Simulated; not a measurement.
An input:

```yaml
crystal:
  lattice:
    - [1.8528687522, 1.0697542729, 7.7693624385]
    - [-1.8528687522, 1.0697542729, 7.7693624385]
    - [0.0, -2.1395085456, 7.7693624385]
  atoms:
    - { symbol: As, position: [0.8036248696, 0.8036248696, 0.8036248696] }
    - { symbol: As, position: [0.1963751304, 0.1963751304, 0.1963751304] }
hamiltonian:
  xc: blyp
  pseudopotentials:
    kind: paw_fr
    paw:
      As: "pseudopotentials/As.paw"
basis:
  ecutwfc: 420
  fft_grid_basis: typed
kpoints:
  mp_grid: { grid: [10, 10, 10], shift: [0, 0, 0] }
magnetization:
  noncollinear: true
  spin_orbit: true
scf:
  occupations: { method: fermi_dirac, width: 0.1 }
```

Terminal output

```
Engine: dft, x86_64-unknown-linux-gnu
Pseudopotentials: kind: paw_fr
Pseudopotential: As, paw_fr, valence charge 15, recommended cutoff 420 eV (normal) 
Functional definition: BLYP
  parameter beta = 0.0042
  parameter a = 0.04918
  parameter b = 0.132
  parameter c = 0.2533
  parameter d = 0.349
  exchange = b88_x(beta = beta)
  correlation = lyp_c(a = a, b = b, c = c, d = d)
non-collinear run that drives no moment, with spin-orbit: no starting moment large enough to seed its density (crystal.atoms[].spin), no starting occupations that ask for one, no magnetisation constraint and no magnetic field, so the semilocal B_xc is pinned to zero
Crystal: 2 atoms, lattice volume = 92.399 Å³
Basis set: ecut = 420 eV, 1795 PW (Γ), exchange–correlation on 108×108×108 points (8 copies of the dense FFT grid, shifted against one another)
Bands: 38, of which v1, the nominal top of the filled ones, is band 30 counted from 1 (29 counted from 0)
Symmetry: 12 space group operations + 12 with time reversal
Magnetic group: BNS 166.98 (UNI 1328), of the structure as read, at distance tolerance 4.5e-5 Å
k-points: 116 of 1000
Projection manifold: j_resolved (fully-relativistic pseudo-atomic orbitals)
Non-local potential: As, projectors of the file, l = 0: 2, l = 1: 4, l = 2: 6, l = 3: 2
PAW form: soft (Blöchl's): semilocal exchange-correlation on the pseudo side does not see the compensation charge
PAW frozen core: As, regenerated for the run's functional, and the local potential with it (the file was generated under x = pbe(κ = 0.804, μ = 0.2195149727645171), c = pbe(β = 0.06672455060314922))
PAW one-centre angular grid: As, 590 points (default); XC on 96 Gauss nodes
Initial density: superposition of atomic densities (chi_scale 0.1, normalization cell)
Initial wavefunctions: pseudopotential atomic-orbital guess
Functional: x = b88, c = lyp
SCF iter   1: F=—  HF=-9733.945945 eV  |F-HF|=—  |Δ(HF+E_count)|=         —  Δρ=1.92e-2  dr2=3.15e-1  dr2_m=0.00e0 (ungated)  ethr=3.10e-3  |M|=0.00e0 ∫|m|=0.00e0 μB  |m|>n=0.0e0 m-floor=0.0e0 τ_xc=0.0e0  β_m=0.30  ⟨swp⟩=8.6  Hψ=11034  notcnv=0
spin=Noncollinear: Resta preconditioning applied to the charge; magnetization (m_x, m_y, m_z) channels mix plain (no charge-response kernel on spin).
SCF iter   2: F=—  HF=-9733.917107 eV  |F-HF|=—  |Δ(HF+E_count)|=   2.88e-2  Δρ=1.40e-2  dr2=1.72e-1  dr2_m=0.00e0 (ungated)  ethr=1.05e-3  |M|=0.00e0 ∫|m|=0.00e0 μB  |m|>n=0.0e0 m-floor=0.0e0 τ_xc=0.0e0  β_m=0.65  ⟨swp⟩=1.6  Hψ=2758  notcnv=0  defer=14
SCF iter   3: F=—  HF=-9733.890135 eV  |F-HF|=—  |Δ(HF+E_count)|=   2.70e-2  Δρ=1.25e-3  dr2=1.06e-3  dr2_m=0.00e0 (ungated)  ethr=5.72e-4  |M|=0.00e0 ∫|m|=0.00e0 μB  |m|>n=0.0e0 m-floor=0.0e0 τ_xc=0.0e0  β_m=0.64  ⟨swp⟩=2.3  Hψ=3024  notcnv=0  defer=18
SCF iter   4: F=—  HF=-9733.890435 eV  |F-HF|=—  |Δ(HF+E_count)|=   3.00e-4  Δρ=6.63e-4  dr2=2.92e-4  dr2_m=0.00e0 (ungated)  ethr=3.52e-6  |M|=0.00e0 ∫|m|=0.00e0 μB  |m|>n=0.0e0 m-floor=0.0e0 τ_xc=0.0e0  β_m=0.74  ⟨swp⟩=2.0  Hψ=3881  notcnv=0  defer=18
SCF iter   5: F=—  HF=-9733.890677 eV  |F-HF|=—  |Δ(HF+E_count)|=   2.42e-4  Δρ=1.61e-4  dr2=3.03e-5  dr2_m=0.00e0 (ungated)  ethr=9.73e-7  |M|=0.00e0 ∫|m|=0.00e0 μB  |m|>n=0.0e0 m-floor=0.0e0 τ_xc=0.0e0  β_m=0.81  ⟨swp⟩=2.0  Hψ=2520  notcnv=0  defer=18
SCF iter   6: F=—  HF=-9733.890733 eV  |F-HF|=—  |Δ(HF+E_count)|=   5.65e-5  Δρ=3.47e-5  dr2=1.48e-6  dr2_m=0.00e0 (ungated)  ethr=1.01e-7  |M|=0.00e0 ∫|m|=0.00e0 μB  |m|>n=0.0e0 m-floor=0.0e0 τ_xc=0.0e0  β_m=0.90  ⟨swp⟩=2.0  Hψ=2599  notcnv=0  defer=126
SCF iter   7: F=-9733.890738 eV  HF=-9733.890738 eV  |F-HF|=2.06e-7  |Δ(HF+E_count)|=   4.67e-6  Δρ=4.91e-6  dr2=3.97e-8  dr2_m=0.00e0 (ungated)  ethr=3.33e-10  |M|=0.00e0 ∫|m|=0.00e0 μB  |m|>n=0.0e0 m-floor=0.0e0 τ_xc=0.0e0  ⟨swp⟩=2.0  Hψ=5771  notcnv=0
SCF 1 converged in 7 iterations: F = -9733.890738 eV  dr2 = 3.97e-8
SCF converged after 7 iterations
Magnetization: |M| = 0.0000 μB,  M = (+0.0000, +0.0000, +0.0000) μB
Absolute magnetization: 0.0000 μB (∫|m|)
  site 0: m = (+0.0000, +0.0000, +0.0000) μB, |m| = 0.0000 μB  (R = 1.05 Å)
  site 1: m = (+0.0000, +0.0000, +0.0000) μB, |m| = 0.0000 μB  (R = 1.05 Å)
Free energy (F): -9733.890738 eV
Harris-Foulkes:  -9733.890738 eV  (|F-HF|=2.06e-7)
Internal energy: -9733.890668 eV  (E = F + TS)
E sigma→0 (E₀):  -9733.890703 eV
Entropy (-TS):   -0.000070 eV (-0.035 meV/atom)
Fermi energy:    2.709794 eV
--- Per-component energies (eV) ---
  E_band       = -693.257815
  E_kinetic    = 204.264642
  E_local      = -6916.999773  (includes V_loc(G=0)·N_el)
  E_nonlocal   = -1345.814362
  E_hartree    = 3526.052894
  E_xc         = -154.975426
  E_vxc        = -152.951844  (∫ρ·V_xc dr)
  E_paw        = -3694.610087  (= ΣΔE_a)
  E_vpaw       = 466.143931  (= ΣTr[D̂ρ^β])
  E_aug_tail   = 0.000019  (compensation charges beyond the density's cutoff)
  E_ewald      = -1352.193145
  E_core_change = 0.384571  (= ΣΔE_core)
  E_smearing   = -0.000070  (= −TS)
  E_closure    = 0.000000  (closes the sum)
  Σ components = -9733.890738   (vs F -9733.890738, Δ=0.00e0)
```

Timing: the run behind this (2 atoms in its input) took 43 s on one thread (processor not recorded). The program was a development build.
